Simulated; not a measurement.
**LaP: the cell at several levels of theory**

The task here is to estimate one member of a computed series from the others.

Code: an electronic-structure code. PAW datasets, plane waves, zero pressure. The values are computed, spin-unpolarised, and not measurements.

## The system as given

This is the cell as the run starts from it, not yet at rest; its lengths are not the crystal's.

Space group Fm-3m (No. 225), cubic; conventional cell a = 6.510 Å, 34.48 Å³ an atom. La has 6 P at 3.25 Å; P has 6 La at 3.25 Å.

Structure file:

```
CELL_PARAMETERS angstrom
0.00000 3.25483 3.25483
3.25483 0.00000 3.25483
3.25483 3.25483 0.00000
ATOMIC_POSITIONS crystal
La 0.00000 0.00000 0.00000
P 0.50000 0.50000 0.50000
```

The first run:

Contents of input.yaml:

```yaml
crystal:
  lattice:
    - [0.0, 3.254833, 3.254833]
    - [3.254833, 0.0, 3.254833]
    - [3.254833, 3.254833, 0.0]
  atoms:
    - { symbol: La, position: [0.0, 0.0, 0.0] }
    - { symbol: P, position: [0.5, 0.5, 0.5] }
kpoints:
  mp_grid: { grid: [6, 6, 6] }
hamiltonian:
  xc: pbe
scf:
  occupations: { method: fermi_dirac, width: 0.02 }
relax:
  f_tol: 0.005
  cell: {}
```

Command:

```bash
$ dft run input.yaml --threads 2 --pin off --max-ram 2211MiB --backend cpu --events-out ev --progress --plain --runs-dir out
```

Steps of the session up to this table: Relaxing with PBE; Relaxing with r2SCAN; Relaxing with PBEsol; Relaxation with LDA; HSE06: cell and atoms.

One table of the session follows, with a row left open; its other results are not shown here.

| level | a (Å) | volume (Å³/atom) |
| --- | --- | --- |
| PBE | 6.054 | 27.741 |
| r2SCAN | 6.075 | 28.024 |
| PBEsol | 5.983 | 26.765 |
| LDA | ? | ? |
| HSE06 | 6.061 | 27.827 |

Estimate the missing values for LDA.

The run gave: a (Å): 5.943; volume (Å³/atom): 26.239. In the column «a (Å)» it is the lowest.

What this shows: The first relaxation changed the volume by -19.5 % from the start. LDA gives the smallest cell and r2SCAN the largest; they differ by 6.8 % in volume, a mean of 2.2 % in length. LDA's volume lies 5.4 % below PBE's. The meshes differ: PBE 6×6×6, r2SCAN 6×6×6, PBEsol 6×6×6, LDA 6×6×6, HSE06 4×4×4.

Wall-clock times with 2 atoms in the input: PBEsol relaxation, 4.4 s; LDA relaxation, 4.8 s; PBE relaxation, 6.1 s; r2SCAN relaxation, 9.3 s; HSE06 relaxation, 67 s. They ran on 2 threads of Arm Neoverse N1. The times give a sense of scale, and aren't a controlled comparison. The hosts were shared, and the program was a development build.
